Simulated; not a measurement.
## Orbital-resolved density of states of CuSe

```xyz
4
Lattice="3.8127 0.0000 0.0000 -1.9064 3.3019 0.0000 0.0000 0.0000 6.6028" Properties=species:S:1:pos:R:3 pbc="T T T"
Cu    0.0000    2.2013    0.0529
Cu    1.9064    1.1006    3.3543
Se    0.0000    2.2013    2.4298
Se    1.9064    1.1006    5.7312
```

Atom numbers follow the list: Cu1, Cu2, Se3, Se4.

The cell was built from the wurtzite type and relaxed in the same program, and has space group P6_3mc; it needn't be a known or the stable phase.

Theory: DFT, PBE, all-electron LAPW, scalar-relativistic.

The runs use a Γ-centred 10×10×5 k mesh, Fermi–Dirac smearing of 0.08 eV, basis error target 1 meV/atom, no spin polarisation.

States per eV for one atom of each kind, in 0.4 eV bins named by their centres, from the Fermi level, projected on a minimal set of Löwdin-orthogonalised atomic shells; orbitals are real harmonics on the Cartesian axes, equal curves share a column, and empty bins are left out, as is all above 7.5 eV, near the top of the computed bands.

Cu1 3d:

```
# E all dz2 dxz=dyz dx2-y2=dxy
-13.1 0.01 0.00 0.00 0.00
-12.7 0.09 0.03 0.01 0.02
-12.3 0.04 0.01 0.01 0.01
-5.1 0.05 0.01 0.01 0.01
-4.7 0.49 0.11 0.10 0.09
-4.3 0.30 0.09 0.05 0.05
-3.9 0.96 0.23 0.21 0.16
-3.5 4.45 1.21 0.68 0.94
-3.1 0.38 0.07 0.07 0.09
-2.7 1.03 0.17 0.23 0.20
-2.3 9.65 0.96 2.32 2.03
-1.9 2.67 0.84 0.49 0.42
-1.5 1.10 0.30 0.19 0.22
-1.1 1.03 0.24 0.18 0.22
-0.7 0.90 0.26 0.15 0.17
-0.3 0.82 0.25 0.13 0.16
0.1 0.50 0.11 0.10 0.10
0.5 0.26 0.05 0.05 0.06
0.9 0.11 0.02 0.02 0.03
1.3 0.01 0.00 0.00 0.00
4.1 0.01 0.00 0.00 0.00
4.5 0.01 0.00 0.00 0.00
4.9 0.01 0.00 0.00 0.00
5.3 0.01 0.00 0.00 0.00
6.1 0.01 0.00 0.00 0.00
6.5 0.01 0.00 0.00 0.00
6.9 0.01 0.00 0.00 0.00
```

Se3 4p:

```
# E all pz px=py
-13.1 0.01 0.00 0.00
-12.7 0.01 0.00 0.01
-5.1 0.41 0.15 0.13
-4.7 2.11 0.76 0.67
-4.3 0.50 0.14 0.18
-3.9 1.23 0.47 0.38
-3.5 2.79 0.93 0.93
-3.1 0.26 0.04 0.11
-2.3 0.10 0.04 0.03
-1.9 0.35 0.11 0.12
-1.5 0.49 0.17 0.16
-1.1 0.87 0.25 0.31
-0.7 1.12 0.44 0.34
-0.3 1.27 0.50 0.39
0.1 0.94 0.23 0.35
0.5 0.57 0.12 0.22
0.9 0.27 0.04 0.11
1.3 0.03 0.00 0.02
3.7 0.01 0.00 0.00
4.1 0.07 0.02 0.02
4.5 0.15 0.05 0.05
4.9 0.18 0.07 0.05
5.3 0.15 0.07 0.04
5.7 0.09 0.03 0.03
6.1 0.11 0.04 0.03
6.5 0.17 0.07 0.05
6.9 0.14 0.05 0.04
7.3 0.03 0.01 0.01
```

Cu1 4s:

```
# E all
-13.5 0.07
-13.1 0.19
-12.7 0.23
-12.3 0.01
-5.1 0.11
-4.7 0.56
-4.3 0.11
-3.9 0.05
-3.5 0.04
-2.3 0.08
-1.9 0.05
-1.5 0.03
-1.1 0.03
-0.7 0.02
-0.3 0.02
0.1 0.01
3.3 0.01
3.7 0.04
4.1 0.22
4.5 0.44
4.9 0.44
5.3 0.34
5.7 0.18
6.1 0.20
6.5 0.30
6.9 0.24
7.3 0.04
```

Se3 4s:

```
# E all
-13.5 0.17
-13.1 0.71
-12.7 2.55
-12.3 0.88
-4.7 0.04
-4.3 0.02
-3.9 0.01
-2.3 0.03
-1.9 0.09
-1.5 0.04
-1.1 0.04
-0.7 0.03
-0.3 0.02
0.1 0.01
3.3 0.01
3.7 0.02
4.1 0.05
4.5 0.08
4.9 0.06
5.3 0.03
5.7 0.02
6.1 0.01
6.5 0.02
6.9 0.02
```

Timing: the run behind this (4 atoms in its input) took 3.1 min of wall time on one thread of Arm Neoverse V2, with a peak memory of 0.57 GiB. Launch command: `dft run input.yaml --threads 1 --pin off --max-ram 3072MiB --backend cpu --events-out ev --progress --plain --runs-dir out`. The host was shared with other jobs. The program was a development build.
